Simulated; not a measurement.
ZrSe2: relaxed-ion elastic tensor

Method: DFT PBE, scalar-relativistic, plane waves, PAW. Plane waves to 420 eV; Γ-centred k mesh 12×12×12; fixed occupations. No spin polarisation.

Relaxed structure:
```xyz
3
Lattice="1.8995 1.0967 7.2160 -1.8995 1.0967 7.2160 0.0000 -2.1933 7.2160" Properties=species:S:1:pos:R:3 pbc="T T T"
Zr    0.0000    0.0000    0.0000
Se    0.0000    0.0000    5.6333
Se    0.0000    0.0000   16.0147
```

The structure comes from a generated guess, relaxed at this level; another structure or a mixture of phases may lie lower. No dispersion correction is applied, so modes and constants that involve weak contacts between layers, chains or molecules come out too soft.

Q: Give the relaxed-ion elastic constants (GPa, Voigt order xx yy zz yz xz xy, on the Cartesian axes of the cell above).

A:
```
88.9 18.1  0.5  0.0  0.0  0.0
18.1 88.9  0.5  0.0  0.0  0.0
 0.5  0.5  2.3  0.0  0.0  0.0
 0.0  0.0  0.0  0.0  0.0  0.0
 0.0  0.0  0.0  0.0  0.0  0.0
 0.0  0.0  0.0  0.0  0.0 35.4
```

Q: Is the crystal stable against homogeneous strain?

A: Yes: the least eigenvalue of the tensor is 0.0 GPa.

Q: And the moduli of a polycrystal (Hill averages)?

A: B = 13 GPa, G = 9 GPa, E = 22 GPa, ν = 0.22.

The PBE elastic-constant run behind this (3 atoms in its input) took 19 min of wall time on one thread of Arm Neoverse V1, with a peak memory of 1.3 GiB. Launch command: `dft run input.yaml --threads 1 --pin off --max-ram 3072MiB --backend cpu --events-out ev --progress --plain --runs-dir out`. The host was shared, and the program was a development build.
